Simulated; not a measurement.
# ZnSnN2: the cell at several levels of theory, part 2 of 2

The system is ZnSnN2, ordered on the wurtzite lattice (Pmn2_1) with 8 atoms a cell, a generated structure that needn't be the ground state.

Plane waves.

**3. r2SCAN: cell and atoms**

Start: the result of step 2.

input.yaml

```yaml
crystal:
  lattice:
    - [3.4275319952, 0.0, 0.0]
    - [0.0, 5.9162404302, 0.0]
    - [0.0, 0.0, 5.5453740596]
  atoms:
    - { symbol: Zn, position: [0.0, 0.0706899774, -0.0078358202] }
    - { symbol: Sn, position: [0.5, 0.6062825546, 0.0091009732] }
    - { symbol: Zn, position: [0.5, 0.9293100226, 0.4921641798] }
    - { symbol: Sn, position: [0.0, 0.3937174454, 0.5091009732] }
    - { symbol: "N", position: [0.0, 0.0693401032, 0.6246667192] }
    - { symbol: "N", position: [0.5, 0.5799744735, 0.6240681278] }
    - { symbol: "N", position: [0.5, 0.9306598968, 0.1246667192] }
    - { symbol: "N", position: [0.0, 0.4200255265, 0.1240681278] }
kpoints:
  mp_grid: { grid: [6, 4, 4] }
hamiltonian:
  xc: r2scan
scf:
  occupations: { method: fermi_dirac, width: 0.02 }
relax:
  f_tol: 0.005
  cell: {}
output:
  write_density: true
  write_potential: true
  elf: true
  volumetric_format: npy
```

The run is started by

```sh
$ dft run input.yaml --threads 2 --pin off --max-ram 20275MiB --backend cpu --events-out ev --progress --plain --runs-dir out
```

Standard output:

```text
Engine: dft, x86_64-unknown-linux-gnu
Pseudopotentials: kind: paw
Pseudopotential: Zn, paw, valence charge 12, recommended cutoff 500 eV (meta_gga), Zn.paw
Pseudopotential: Sn, paw, valence charge 14, recommended cutoff 500 eV (meta_gga), Sn.paw
Pseudopotential: N, paw, valence charge 5, recommended cutoff 500 eV (meta_gga), N.paw
Functional definition: r2SCAN
  parameter k0 = 0.174
  parameter k1 = 0.065
  parameter a1 = 4.9479
  exchange = r2scan_x(k0 = k0, k1 = k1, a1 = a1)
  correlation = r2scan_c
Crystal: 8 atoms, lattice volume = 112.450 Å³
Basis set: ecut = 500 eV, 2833 PW (Γ), exchange–correlation on 100×180×180 points (64 copies of the dense FFT grid, shifted against one another)
Bands: 44, of which v1, the nominal top of the filled ones, is band 36 counted from 1 (35 counted from 0)
Symmetry: 4 space group operations
Space group: Pmn21 (ITA 31), of the structure as read, at distance tolerance 4.8e-5 Å
k-points: 36 of 96 (time reversal used)
Non-local potential: Zn, projectors of the file, l = 0: 2, l = 1: 2, l = 2: 3, l = 3: 1
Non-local potential: Sn, projectors of the file, l = 0: 2, l = 1: 2, l = 2: 2, l = 3: 2
Non-local potential: N, projectors of the file, l = 0: 2, l = 1: 2, l = 2: 1
PAW form: soft (Blöchl's): semilocal exchange-correlation on the pseudo side does not see the compensation charge
PAW frozen core: Zn, regenerated for the run's functional (the file was generated under x = pbe(κ = 0.804, μ = 0.2195149727645171), c = pbe(β = 0.06672455060314922))
PAW frozen core: Sn, regenerated for the run's functional (the file was generated under x = pbe(κ = 0.804, μ = 0.2195149727645171), c = pbe(β = 0.06672455060314922))
PAW frozen core: N, regenerated for the run's functional (the file was generated under x = pbe(κ = 0.804, μ = 0.2195149727645171), c = pbe(β = 0.06672455060314922))
PAW one-centre angular grid: Zn, 590 points (default); XC on 261 of its mesh's 2673 points in the sphere
PAW one-centre angular grid: Sn, 590 points (default); XC on 249 of its mesh's 2787 points in the sphere
PAW one-centre angular grid: N, 302 points (default); XC on 160 Gauss nodes
Initial density: superposition of atomic densities (neutral atoms: chi_scale 0, normalization atom), corrected by the library's trained network
Initial wavefunctions: pseudopotential atomic-orbital guess
Functional: x = r2scan, c = r2scan; τ floored in thin density (d = 2e-4 eV/Å³)
SCF iter   1: F=—  HF=-20267.692922 eV  |F-HF|=—  |Δ(HF+E_count)|=         —  Δρ=1.53e-2  dr2=1.53e-1  dr2_τ=2.58e-1  ethr=1.77e-3  ⟨swp⟩=6.8  Hψ=6960  notcnv=0  defer=3
preconditioner: auto → Kerker (q_TF=auto, 2.533 Å⁻¹)  [metal: Δε(μ)=0.037 eV  Ē_g=15.794 eV  σ=0.020 eV  W_gap=0.40  n_scr=38 (ndim 8)  ℏωp=29.7 eV  f_vac=0.013  D(μ)=0.60/eV (n_scr^D=0)]
SCF iter   2: F=—  HF=-20267.749929 eV  |F-HF|=—  |Δ(HF+E_count)|=   5.70e-2  Δρ=4.94e-3  dr2=2.61e-2  dr2_τ=8.46e-4  ethr=2.12e-4  ⟨swp⟩=2.4  Hψ=2827  notcnv=0  defer=96
SCF iter   3: F=—  HF=-20267.744636 eV  |F-HF|=—  |Δ(HF+E_count)|=   5.29e-3  Δρ=4.18e-3  dr2=1.67e-2  dr2_τ=1.72e-4  ethr=3.62e-5  ⟨swp⟩=2.0  Hψ=2417  notcnv=0  defer=96
SCF iter   4: F=—  HF=-20267.741224 eV  |F-HF|=—  |Δ(HF+E_count)|=   3.41e-3  Δρ=8.94e-4  dr2=1.29e-3  dr2_τ=4.09e-5  ethr=2.32e-5  ⟨swp⟩=2.0  Hψ=2271  notcnv=0  defer=96
SCF iter   5: F=—  HF=-20267.741445 eV  |F-HF|=—  |Δ(HF+E_count)|=   2.21e-4  Δρ=4.89e-4  dr2=5.87e-4  dr2_τ=4.28e-5  ethr=1.79e-6  ⟨swp⟩=2.0  Hψ=2277  notcnv=0  defer=96
SCF iter   6: F=—  HF=-20267.741317 eV  |F-HF|=—  |Δ(HF+E_count)|=   1.28e-4  Δρ=1.56e-4  dr2=1.14e-4  dr2_τ=1.69e-6  ethr=8.15e-7  ⟨swp⟩=2.1  Hψ=2312  notcnv=0  defer=96
SCF iter   7: F=—  HF=-20267.741299 eV  |F-HF|=—  |Δ(HF+E_count)|=   1.83e-5  Δρ=9.31e-5  dr2=1.92e-5  dr2_τ=1.94e-7  ethr=1.58e-7  ⟨swp⟩=2.2  Hψ=2340  notcnv=0  defer=96
SCF iter   8: F=—  HF=-20267.741297 eV  |F-HF|=—  |Δ(HF+E_count)|=   1.56e-6  Δρ=5.14e-5  dr2=5.85e-6  dr2_τ=4.31e-7  ethr=2.67e-8  ⟨swp⟩=2.0  Hψ=2352  notcnv=0  defer=96
SCF iter   9: F=—  HF=-20267.741297 eV  |F-HF|=—  |Δ(HF+E_count)|=   5.64e-7  Δρ=3.00e-5  dr2=1.20e-6  dr2_τ=8.15e-8  ethr=8.12e-9  ⟨swp⟩=2.2  Hψ=2359  notcnv=0  defer=96
SCF iter  10: F=-20267.741296 eV  HF=-20267.741296 eV  |F-HF|=7.04e-9  |Δ(HF+E_count)|=   6.67e-8  Δρ=5.25e-6  dr2=3.13e-8  dr2_τ=1.22e-9  ethr=1.39e-10  ⟨swp⟩=7.8  Hψ=11485  notcnv=0
SCF 1 converged in 10 iterations: F = -20267.741296 eV  dr2 = 3.13e-8
relax step   1: F+E_penalty+E_count = -20267.74129646 eV  Δ(F+E_penalty+E_count) = +0.000e0 eV  max|allowed force component| = 1.839e-1 eV/Å  Δτ_max = 0.0000 Å  P = -4.666 GPa  Ω = 112.450 Å³  (10 SCF iters, dr2 threshold 1.00e-7 eV, accepted)
Crystal: 8 atoms, lattice volume = 109.346 Å³
Basis set: ecut = 500 eV, 2781 PW (Γ), exchange–correlation on 100×180×180 points (64 copies of the dense FFT grid, shifted against one another)
Initial density: handed on by an earlier stage of this run
Initial wavefunctions: those handed on with the density
iter 1 solved again at ethr=3.42e-5 eV; its pass at ethr=3.10e-3 eV (dr2=2.46e-2 eV) is discarded
SCF iter   1: F=—  HF=-20267.766674 eV  |F-HF|=—  |Δ(HF+E_count)|=         —  Δρ=4.22e-3  dr2=2.46e-2  dr2_τ=2.91e-2  ethr=3.42e-5  ⟨swp⟩=2.9  Hψ=7719  notcnv=0
preconditioner: auto → Kerker (q_TF=auto, 2.545 Å⁻¹)  [metal: Δε(μ)=0.036 eV  Ē_g=15.855 eV  σ=0.020 eV  W_gap=0.39  n_scr=38 (ndim 8)  ℏωp=30.1 eV  f_vac=0.009  D(μ)=0.61/eV (n_scr^D=0)]
SCF iter   2: F=—  HF=-20267.797302 eV  |F-HF|=—  |Δ(HF+E_count)|=   3.06e-2  Δρ=2.25e-3  dr2=8.60e-3  dr2_τ=1.63e-4  ethr=3.41e-5  ⟨swp⟩=3.0  Hψ=3056  notcnv=0
SCF iter   3: F=—  HF=-20267.796179 eV  |F-HF|=—  |Δ(HF+E_count)|=   1.12e-3  Δρ=1.04e-3  dr2=1.37e-3  dr2_τ=1.04e-4  ethr=1.20e-5  ⟨swp⟩=2.0  Hψ=2767  notcnv=0
SCF iter   4: F=—  HF=-20267.796099 eV  |F-HF|=—  |Δ(HF+E_count)|=   8.01e-5  Δρ=5.71e-4  dr2=4.85e-4  dr2_τ=3.31e-5  ethr=1.90e-6  ⟨swp⟩=2.0  Hψ=2795  notcnv=0
SCF iter   5: F=—  HF=-20267.796040 eV  |F-HF|=—  |Δ(HF+E_count)|=   5.93e-5  Δρ=3.50e-4  dr2=2.52e-4  dr2_τ=2.16e-6  ethr=6.73e-7  ⟨swp⟩=2.0  Hψ=2321  notcnv=0
SCF iter   6: F=—  HF=-20267.795975 eV  |F-HF|=—  |Δ(HF+E_count)|=   6.44e-5  Δρ=1.03e-4  dr2=4.21e-5  dr2_τ=1.42e-6  ethr=3.50e-7  ⟨swp⟩=2.0  Hψ=2350  notcnv=0
SCF iter   7: F=—  HF=-20267.795969 eV  |F-HF|=—  |Δ(HF+E_count)|=   6.06e-6  Δρ=7.43e-5  dr2=1.19e-5  dr2_τ=4.15e-7  ethr=5.85e-8  ⟨swp⟩=3.0  Hψ=2487  notcnv=0
SCF iter   8: F=—  HF=-20267.795968 eV  |F-HF|=—  |Δ(HF+E_count)|=   1.59e-6  Δρ=3.32e-5  dr2=1.96e-6  dr2_τ=1.06e-7  ethr=1.66e-8  ⟨swp⟩=2.0  Hψ=2451  notcnv=0
SCF iter   9: F=-20267.795967 eV  HF=-20267.795967 eV  |F-HF|=8.00e-8  |Δ(HF+E_count)|=   2.14e-7  Δρ=1.22e-5  dr2=1.93e-7  dr2_τ=7.41e-9  ethr=1.11e-9  ⟨swp⟩=9.8  Hψ=11506  notcnv=0
SCF 2 converged in 9 iterations: F = -20267.795967 eV  dr2 = 1.93e-7
relax step   2: F+E_penalty+E_count = -20267.79596742 eV  Δ(F+E_penalty+E_count) = -5.467e-2 eV  max|allowed force component| = 5.164e-2 eV/Å  Δτ_max = 0.0120 Å  P = -0.601 GPa  Ω = 109.346 Å³  energy of the carried Pulay correction = +1.033e-3 eV  (9 SCF iters, dr2 threshold 8.00e-7 eV, accepted)
Crystal: 8 atoms, lattice volume = 108.823 Å³
Basis set: ecut = 500 eV, 2779 PW (Γ), exchange–correlation on 100×180×180 points (64 copies of the dense FFT grid, shifted against one another)
iter 1 solved again at ethr=9.13e-7 eV; its pass at ethr=3.10e-3 eV (dr2=6.57e-4 eV) is discarded
SCF iter   1: F=—  HF=-20267.795926 eV  |F-HF|=—  |Δ(HF+E_count)|=         —  Δρ=9.99e-4  dr2=7.10e-4  dr2_τ=3.27e-3  ethr=9.13e-7  ⟨swp⟩=2.4  Hψ=7550  notcnv=0
preconditioner: auto → Kerker (q_TF=auto, 2.547 Å⁻¹)  [metal: Δε(μ)=0.036 eV  Ē_g=15.868 eV  σ=0.020 eV  W_gap=0.40  n_scr=38 (ndim 8)  ℏωp=30.2 eV  f_vac=0.011  D(μ)=0.60/eV (n_scr^D=0)]
SCF iter   2: F=—  HF=-20267.797862 eV  |F-HF|=—  |Δ(HF+E_count)|=   1.94e-3  Δρ=5.98e-4  dr2=3.55e-4  dr2_τ=5.95e-6  ethr=9.13e-7  ⟨swp⟩=2.0  Hψ=3138  notcnv=0
SCF iter   3: F=—  HF=-20267.797832 eV  |F-HF|=—  |Δ(HF+E_count)|=   2.99e-5  Δρ=2.92e-4  dr2=8.89e-5  dr2_τ=1.75e-5  ethr=4.94e-7  ⟨swp⟩=2.0  Hψ=2451  notcnv=0
SCF iter   4: F=—  HF=-20267.797820 eV  |F-HF|=—  |Δ(HF+E_count)|=   1.16e-5  Δρ=9.15e-5  dr2=1.27e-5  dr2_τ=6.95e-7  ethr=1.24e-7  ⟨swp⟩=2.0  Hψ=2451  notcnv=0
SCF iter   5: F=—  HF=-20267.797822 eV  |F-HF|=—  |Δ(HF+E_count)|=   1.52e-6  Δρ=4.32e-5  dr2=3.38e-6  dr2_τ=1.03e-7  ethr=1.77e-8  ⟨swp⟩=2.0  Hψ=2325  notcnv=0
SCF iter   6: F=-20267.797820 eV  HF=-20267.797821 eV  |F-HF|=7.52e-7  |Δ(HF+E_count)|=   4.21e-7  Δρ=2.88e-5  dr2=7.28e-7  dr2_τ=1.25e-8  ethr=1.11e-9  ⟨swp⟩=7.9  Hψ=12064  notcnv=0
SCF 3 converged in 6 iterations: F = -20267.797820 eV  dr2 = 7.28e-7
relax step   3: F+E_penalty+E_count = -20267.79782036 eV  Δ(F+E_penalty+E_count) = -1.853e-3 eV  max|allowed force component| = 3.257e-2 eV/Å  Δτ_max = 0.0070 Å  P = +0.024 GPa  Ω = 108.823 Å³  energy of the carried Pulay correction = +1.210e-3 eV  (6 SCF iters, dr2 threshold 8.00e-7 eV, accepted)
Crystal: 8 atoms, lattice volume = 108.794 Å³
iter 1 solved again at ethr=5.88e-8 eV; its pass at ethr=3.10e-3 eV (dr2=4.23e-5 eV) is discarded
SCF iter   1: F=—  HF=-20267.797905 eV  |F-HF|=—  |Δ(HF+E_count)|=         —  Δρ=2.35e-4  dr2=4.50e-5  dr2_τ=2.47e-4  ethr=5.88e-8  ⟨swp⟩=2.2  Hψ=7244  notcnv=0
preconditioner: auto → Kerker (q_TF=auto, 2.547 Å⁻¹)  [metal: Δε(μ)=0.036 eV  Ē_g=15.864 eV  σ=0.020 eV  W_gap=0.40  n_scr=38 (ndim 8)  ℏωp=30.2 eV  f_vac=0.011  D(μ)=0.60/eV (n_scr^D=0)]
SCF iter   2: F=—  HF=-20267.797951 eV  |F-HF|=—  |Δ(HF+E_count)|=   4.59e-5  Δρ=1.30e-4  dr2=1.97e-5  dr2_τ=3.33e-7  ethr=5.88e-8  ⟨swp⟩=2.0  Hψ=2505  notcnv=0
SCF iter   3: F=—  HF=-20267.797948 eV  |F-HF|=—  |Δ(HF+E_count)|=   2.61e-6  Δρ=4.68e-5  dr2=4.60e-6  dr2_τ=2.40e-7  ethr=2.73e-8  ⟨swp⟩=2.9  Hψ=2431  notcnv=0
SCF iter   4: F=—  HF=-20267.797948 eV  |F-HF|=—  |Δ(HF+E_count)|=   4.11e-7  Δρ=2.64e-5  dr2=1.47e-6  dr2_τ=3.34e-8  ethr=6.39e-9  ⟨swp⟩=2.0  Hψ=2331  notcnv=0
SCF iter   5: F=—  HF=-20267.797948 eV  |F-HF|=—  |Δ(HF+E_count)|=   1.88e-7  Δρ=1.74e-5  dr2=4.81e-7  dr2_τ=9.52e-9  ethr=2.04e-9  ⟨swp⟩=2.0  Hψ=2320  notcnv=0
SCF iter   6: F=—  HF=-20267.797948 eV  |F-HF|=—  |Δ(HF+E_count)|=   1.05e-7  Δρ=5.96e-6  dr2=1.31e-7  dr2_τ=4.54e-9  ethr=6.68e-10  ⟨swp⟩=2.0  Hψ=2316  notcnv=0
SCF iter   7: F=-20267.797948 eV  HF=-20267.797948 eV  |F-HF|=3.69e-9  |Δ(HF+E_count)|=   1.56e-8  Δρ=3.41e-6  dr2=1.76e-8  dr2_τ=7.90e-10  ethr=9.21e-11  ⟨swp⟩=8.7  Hψ=10143  notcnv=0
SCF 4 converged in 7 iterations: F = -20267.797948 eV  dr2 = 1.76e-8
relax step   4: F+E_penalty+E_count = -20267.79794762 eV  Δ(F+E_penalty+E_count) = -1.273e-4 eV  max|allowed force component| = 4.569e-3 eV/Å  Δτ_max = 0.0023 Å  P = +0.027 GPa  Ω = 108.794 Å³  energy of the carried Pulay correction = +1.220e-3 eV  (7 SCF iters, dr2 threshold 6.63e-8 eV, accepted)
Basis set: ecut = 500 eV, 2779 PW (Γ), exchange–correlation on 100×180×160 points (64 copies of the dense FFT grid, shifted against one another)
Initial wavefunctions: pseudopotential atomic-orbital guess (no wavefunctions were taken with the density)
iter 1 solved again at ethr=1.06e-7 eV; its pass at ethr=3.10e-3 eV (dr2=7.61e-5 eV) is discarded
SCF iter   1: F=—  HF=-20267.796803 eV  |F-HF|=—  |Δ(HF+E_count)|=         —  Δρ=5.75e-5  dr2=5.71e-7  dr2_τ=8.73e-7  ethr=1.06e-7  ⟨swp⟩=3.2  Hψ=11526  notcnv=0
SCF iter   2: F=—  HF=-20267.796802 eV  |F-HF|=—  |Δ(HF+E_count)|=   6.61e-7  Δρ=4.28e-5  dr2=6.75e-7  dr2_τ=8.32e-8  ethr=7.93e-10  ⟨swp⟩=2.3  Hψ=2774  notcnv=0
SCF iter   3: F=—  HF=-20267.796802 eV  |F-HF|=—  |Δ(HF+E_count)|=   2.15e-7  Δρ=9.54e-6  dr2=1.91e-8  dr2_τ=1.29e-8  ethr=7.93e-10  ⟨swp⟩=2.0  Hψ=2322  notcnv=0
SCF iter   4: F=—  HF=-20267.796802 eV  |F-HF|=—  |Δ(HF+E_count)|=   4.08e-8  Δρ=1.99e-6  dr2=3.46e-9  dr2_τ=1.27e-10  ethr=2.65e-11  ⟨swp⟩=2.0  Hψ=2521  notcnv=0
SCF iter   5: F=—  HF=-20267.796802 eV  |F-HF|=—  |Δ(HF+E_count)|=   8.07e-9  Δρ=8.66e-7  dr2=1.14e-9  dr2_τ=4.83e-11  ethr=4.81e-12  ⟨swp⟩=2.0  Hψ=2451  notcnv=0
SCF iter   6: F=—  HF=-20267.796802 eV  |F-HF|=—  |Δ(HF+E_count)|=  1.64e-10  Δρ=4.65e-7  dr2=3.34e-10  dr2_τ=3.62e-11  ethr=1.59e-12  ⟨swp⟩=2.2  Hψ=2429  notcnv=0
SCF iter   7: F=—  HF=-20267.796802 eV  |F-HF|=—  |Δ(HF+E_count)|=  5.09e-11  Δρ=1.54e-7  dr2=1.12e-10  dr2_τ=2.05e-12  ethr=1.00e-12  ⟨swp⟩=2.1  Hψ=1767  notcnv=0
SCF iter   8: F=-20267.796802 eV  HF=-20267.796802 eV  |F-HF|=1.82e-11  |Δ(HF+E_count)|=  1.09e-11  Δρ=7.52e-8  dr2=1.72e-11  dr2_τ=5.22e-13  ethr=1.00e-12  ⟨swp⟩=6.2  Hψ=7605  notcnv=0
SCF 5 converged in 8 iterations: F = -20267.796802 eV  dr2 = 1.72e-11
relax step   5: F+E_penalty+E_count = -20267.79680212 eV  Δ(F+E_penalty+E_count) = +1.145e-3 eV  max|allowed force component| = 4.645e-3 eV/Å  Δτ_max = 0.0000 Å  P = +0.022 GPa  Ω = 108.794 Å³  stress off target by 3.97e-2 GPa  SCF on the basis re-selected at this cell (its energy is not comparable with the rows above)  (8 SCF iters)
basis re-selected at this cell: Δ(F+E_penalty+E_count) = +1.145e-3 eV, ΔP = -0.005 GPa vs the last step (what re-selecting the basis moved, of the pressure what is left beyond the Pulay correction that the steps carried, after the strain that the cell walked since its last selection, with what the two solves' SCF thresholds leave and, on support functions, any second-order correction that the steps lacked; it is no measure of the basis error at this ecutwfc). The dense FFT grid was sized anew with the basis: this SCF ran on 25×45×40 points, the steps before it on 25×45×45, so part of this shift can come from that change (see relax.cell in the input reference). This SCF's stress stands 3.97e-2 GPa from its target on what of the cell is left free (relax.cell.stress_tol is 5.00e-2 GPa) and its largest allowed force component is 4.65e-3 eV/Å (relax.f_tol is 5.00e-3 eV/Å): within both
SCF converged after 8 iterations
Free energy (F): -20267.796802 eV
Harris-Foulkes:  -20267.796802 eV  (|F-HF|=1.82e-11)
Internal energy: -20267.796058 eV  (E = F + TS)
E sigma→0 (E₀):  -20267.796430 eV
Entropy (-TS):   -0.000744 eV (-0.093 meV/atom)
Fermi energy:    10.197505 eV
--- Per-component energies (eV) ---
  E_band       = -50.139735
  E_kinetic    = 1155.173857
  E_local      = -5708.906177  (includes V_loc(G=0)·N_el)
  E_nonlocal   = 1358.463153
  E_hartree    = 2702.769869
  E_xc         = -1230.767292
  E_vxc        = -647.919882  (∫ρ·V_xc dr)
  E_paw        = -12549.330115  (= ΣΔE_a)
  E_vpaw       = -1650.509311  (= ΣTr[D̂ρ^β])
  E_aug_tail   = -0.000039  (compensation charges beyond the density's cutoff)
  E_vtau       = 38.018960  (kinetic-family band-sum trace: ∫τ·v_τ [+ j·A + Jᵃ·Aᵃ] dr)
  E_ewald      = -5996.186458
  E_core_change = 0.987144  (= ΣΔE_core)
  E_smearing   = -0.000744  (= −TS)
  E_closure    = 0.000000  (closes the sum)
  Σ components = -20267.796802   (vs F -20267.796802, Δ=0.00e0)
--- Forces (eV/Å), atoms counted from 1 ---
  atom   1  Zn     0.00000000     0.00181159     0.00068487
  atom   2  Sn    -0.00000000    -0.00013762    -0.00013985
  atom   3  Zn     0.00000000    -0.00181159     0.00068487
  atom   4  Sn     0.00000000     0.00013762    -0.00013985
  atom   5  N      0.00000000    -0.00464541     0.00212650
  atom   6  N     -0.00000000     0.00032874    -0.00262862
  atom   7  N     -0.00000000     0.00464541     0.00212650
  atom   8  N      0.00000000    -0.00032874    -0.00262862
  max |Σ_I F_I| component: 8.58e-5 eV/Å
--- Stress (GPa, compression-positive) ---
        0.022867      -0.000000       0.000000
       -0.000000       0.002204      -0.000000
        0.000000      -0.000000       0.039669
  P = ⅓ Tr σ = 0.0216 GPa (0.216 kbar)
--- Band table (eV; the first three rows and the last of 36) ---
  k-point 0: bands = ["-12.7088", "-12.5182", "-12.4648", "-12.4427", "-12.4345", "-12.3509", "-12.3070", "-12.2499", "-12.2400", "-12.2156", "-7.3730", "-5.2400", "-4.6746", "-4.2949", "1.4772", "3.3676", "3.5742", "3.8725", "3.9285", "4.1760", "4.1914", "4.2402", "4.4655", "4.5396", "4.7371", "5.0314", "5.1223", "5.9594", "5.9738", "6.7952", "7.4630", "8.5631", "8.9529", "9.4130", "9.6470", "9.8812", "10.2047", "12.0293", "14.2159", "14.6877", "14.8303", "16.6222", "17.4933", "17.9243"]
  k-point 1: bands = ["-12.6819", "-12.5497", "-12.4622", "-12.4501", "-12.4232", "-12.3643", "-12.2922", "-12.2525", "-12.2358", "-12.2183", "-7.1430", "-5.6833", "-4.6042", "-4.3199", "1.8555", "3.2020", "3.5889", "3.8468", "3.9108", "4.1264", "4.2354", "4.2435", "4.4563", "4.5624", "4.6947", "4.8588", "4.8842", "6.1684", "6.7988", "6.8956", "7.2220", "8.3171", "9.0363", "9.1339", "9.2926", "10.0163", "11.0492", "12.1285", "13.4029", "14.4669", "15.9593", "16.1251", "17.7330", "17.9443"]
  k-point 2: bands = ["-12.6171", "-12.6171", "-12.4592", "-12.4592", "-12.3947", "-12.3947", "-12.2668", "-12.2668", "-12.2263", "-12.2263", "-6.5051", "-6.5051", "-4.4458", "-4.4458", "2.5059", "2.5059", "3.7509", "3.7509", "4.0125", "4.0125", "4.2249", "4.2249", "4.6209", "4.6209", "4.7577", "4.7577", "5.5503", "5.5503", "6.6781", "6.6781", "8.0387", "8.0387", "9.0750", "9.0750", "9.5715", "9.5715", "11.9066", "11.9066", "13.6990", "13.6990", "15.8943", "15.8943", "17.9708", "17.9708"]
  k-point 35: bands = ["-12.6494", "-12.6494", "-12.4199", "-12.4199", "-12.3380", "-12.3380", "-12.2943", "-12.2943", "-12.2497", "-12.2497", "-5.3185", "-5.3185", "-4.3573", "-4.3573", "1.5001", "1.5001", "3.7466", "3.7466", "4.0687", "4.0687", "4.2232", "4.2232", "4.5457", "4.5457", "4.7153", "4.7153", "5.0176", "5.0176", "6.6023", "6.6023", "7.4588", "7.4588", "7.8543", "7.8543", "8.6678", "8.6678", "12.2086", "12.2086", "13.9620", "13.9620", "15.8989", "15.8989", "17.0450", "17.0450"]
--- Relaxed structure (4 steps of the walk, 4 accepted, 1 SCFs on fresh bases) ---
  F+E_penalty+E_count = -20267.79680212 eV   max|allowed force component| = 4.645e-3 eV/Å   (the final SCF, on the basis selected at the relaxed cell)
  cell:  # Å, volume = 108.7938 Å³
    - [3.394312365508666, -3.8293698018880436e-33, -1.2009716508467305e-17]
    - [-6.609850024987159e-33, 5.84625875539384, -4.721321446419399e-33]
    - [-1.943041537831608e-17, -4.425359953655943e-33, 5.4824440595397155]
  atoms:
    - { symbol: Zn, position: [2.7202187454717264e-19, 0.07179125015214749, -0.006826211669957301] }
    - { symbol: Sn, position: [0.5, 0.6068956708944918, 0.008044560413164923] }
    - { symbol: Zn, position: [0.5, 0.9282087498478526, 0.4931737883300427] }
    - { symbol: Sn, position: [-2.846324867702194e-19, 0.39310432910550835, 0.5080445604131649] }
    - { symbol: N, position: [1.2696522145614647e-19, 0.0687547157445294, 0.6251379503126239] }
    - { symbol: N, position: [0.5, 0.578161787485949, 0.6236437009441685] }
    - { symbol: N, position: [0.5, 0.9312452842554707, 0.12513795031262387] }
    - { symbol: N, position: [-1.1435460923309818e-19, 0.42183821251405107, 0.12364370094416857] }
```

It took 71 s on 2 threads of AMD EPYC 7R13 (Zen 3), shared host; peak memory 0.85 GiB.

The path of the relaxation:

```csv
step,energy change (meV/atom),largest force (eV/Å),pressure (GPa),volume (Å³/atom)
1,0.0,0.1839,-4.67,14.056
2,-6.8,0.0516,-0.60,13.668
3,-7.1,0.0326,0.02,13.603
4,-7.1,0.0046,0.03,13.599
5,-6.9,0.0046,0.02,13.599
```

Step 5 solves the same cell on a plane-wave basis chosen anew, so the energy can jump there without a move.

The table lists every geometry solved, with passes on a fresh basis, whose energies don't compare exactly with the rows above.

```
                       before   after   change
                a (Å)   3.428   3.394  -0.97 %
                b (Å)   5.916   5.846  -1.18 %
                c (Å)   5.545   5.482  -1.13 %
     volume (Å³/atom)  14.056  13.599  -3.25 %
shortest distance (Å)   2.023   2.002  -1.05 %
          space group  Pmn2_1  Pmn2_1     same
```

**4. Results**

What follows sums up all 2 parts.

| level | a (Å) | b (Å) | c (Å) | volume (Å³/atom) | space group | SCF geometries |
| --- | --- | --- | --- | --- | --- | --- |
| PBE | 3.428 | 5.916 | 5.545 | 14.056 | Pmn2_1 | 14 |
| r2SCAN | 3.394 | 5.846 | 5.482 | 13.599 | Pmn2_1 | 5 |

From the start to the first minimum the volume moved by +32.3 %. r2SCAN gives the smallest cell and PBE the largest; they differ by 3.4 % in volume, a mean of 1.1 % in length. The meshes differ: PBE 8×4×4, r2SCAN 6×4×4.
